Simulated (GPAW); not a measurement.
Input of a GPAW 26.7.0 run:

Contents of run.py:

```python
from ase import Atoms
from ase.filters import FrechetCellFilter
from ase.io import write
from ase.optimize import BFGS
from gpaw import GPAW, PW

atoms = Atoms(['Ga', 'F'],
              cell=[[0.0, 2.57696028, 2.57696028],
                    [2.57696028, 0.0, 2.57696028],
                    [2.57696028, 2.57696028, 0.0]],
              scaled_positions=[[0.25, 0.25, 0.25],
                                [0.0, 0.0, 0.0]],
              pbc=True)

calc = GPAW(mode=PW(800),
            xc='revPBE',
            kpts={'size': (9, 9, 9), 'gamma': True},
            occupations={'name': 'fermi-dirac', 'width': 0.05},
            nbands=13,
            convergence={'density': 1e-05, 'forces': 0.0001},
            maxiter=150,
            txt='gpaw.txt')
atoms.calc = calc
opt = BFGS(FrechetCellFilter(atoms), trajectory='relax.traj', logfile='-')
done = opt.run(fmax=0.02, steps=40)
calc.write('gs.gpw')
write('result.traj', atoms)
print('Converged:', done)
print('Cell:', atoms.cell.cellpar().round(4))
print('Volume:', round(atoms.get_volume(), 4))
print(atoms.get_scaled_positions().round(5))
```

Potentials or basis: the program's PAW data sets (release 1.2.1) made for this functional, pw.

Run with:

```console
$ OMP_NUM_THREADS=1 python run.py
```

Problem. Predict the relaxed volume.

Solution. 23.35 Å³/atom.

Problem. What does it give for the relaxed cell?

Solution. a = 4.042 Å, b = 4.042 Å, c = 4.042 Å, α = 60.00°, β = 60.00°, γ = 60.00°.

Problem. What does it give for the band gap on the k mesh?

Solution. 2.53 eV, indirect (least direct gap 2.56 eV).

Problem. Predict the space group after relaxing (to 0.05 Å).

Solution. F-43m (No. 216).

The path:
```
step  energy change (eV)  largest force (eV/Å)  pressure (GPa)  volume (Å³)
   1              0.0000                0.0000           14.88        34.23
   2             -0.1074                0.0000           12.36        35.41
   3             -0.4725                0.0000            2.02        43.58
   4             -0.5005                0.0000            0.47        45.92
   5             -0.5051                0.0000            0.03        46.71
```

Caveat: the data sets keep Ga 3d, Li 1s and Be 1s frozen, and some such compounds lay over 1.5 % in volume off other programs; the real-space grid changes only in steps as the cell moves; the volume moved by over 15 % at a fixed basis, so the end points are rough; an odd mesh through Γ misses points on the zone boundary, where band edges often lie.

Timing: the revPBE cell relaxation behind this (2 atoms in its input) needed 79 s of wall time on one thread of Arm Neoverse V2. The host was shared with other jobs, which can slow a run.
